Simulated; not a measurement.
All numbers below come from DFT PBE, scalar-relativistic, plane waves, PAW. Settings: cutoff 420 eV, Γ-centred meshes spaced at most about 0.3 Å⁻¹, and about 0.25 Å⁻¹ or finer for metals (2π included), Gaussian smearing. No spin polarisation.

All energies are static (0 K, no zero-point motion).

Question: Order these relaxed structures of BaGa2S2 by energy, lowest first, with the energy over the lowest of them.
A. Space group Cmmm (No. 65), orthorhombic, a = 4.977 Å, b = 7.780 Å, c = 7.438 Å. Around Ba lie 4 S at 3.08 Å; around Ga lie 2 S at 2.47 Å, 2 Ga at 2.60 Å and 1 Ga at 3.13 Å; around S lie 2 Ga at 2.47 Å and 2 Ba at 3.08 Å.
B. Space group Cm (No. 8), monoclinic, a = 8.999 Å, b = 7.450 Å, c = 4.674 Å, β = 119.0°. Ba is surrounded by 6 S at 3.22–3.25 Å, 1 Ga at 3.51 Å and 7 Ga at 3.90–4.11 Å; Ga on its first site has 2 S at 2.47 Å, 2 Ga at 2.52–2.53 Å, 2 S at 3.46 Å, 1 Ba at 3.51 Å and 3 Ba at 3.90–4.07 Å; around Ga on its second site lie 2 S at 2.43 Å, 2 Ga at 2.52–2.53 Å, 2 S at 3.66 Å and 4 Ba at 3.95–4.11 Å; S has 2 Ga at 2.43–2.47 Å and 3 Ba at 3.22–3.25 Å.
C. Space group P-3m1 (No. 164), trigonal, a = 4.986 Å, c = 6.338 Å. Around Ba lie 6 S at 3.38 Å and 6 Ga at 3.58 Å; Ga has 1 S at 2.44 Å, 3 S at 2.90 Å, 3 Ga at 3.56 Å and 3 Ba at 3.58 Å; around S lie 1 Ga at 2.44 Å, 3 Ga at 2.90 Å and 3 Ba at 3.38 Å.

Answer: B (0 meV/atom), A (108 meV/atom), C (222 meV/atom). Counting S atoms around Ba and Ga (those within 1.25 times the shortest such distance or 1.15 times the sum of covalent radii; a plus sign parts nearer from farther groups): B has Ba 6, Ga 2; A has Ba 4, Ga 2; C has Ba 6, Ga 1+3. Origin: A and C, invented; B, invented, then shaken at random and relaxed again.

A magnetic state wasn't ruled out in cells without spin, among them Cmmm. Cells relaxed within their symmetry can be saddle points. Some structure types and database cells were kept out of the candidates from the start, so a known form may be missing.
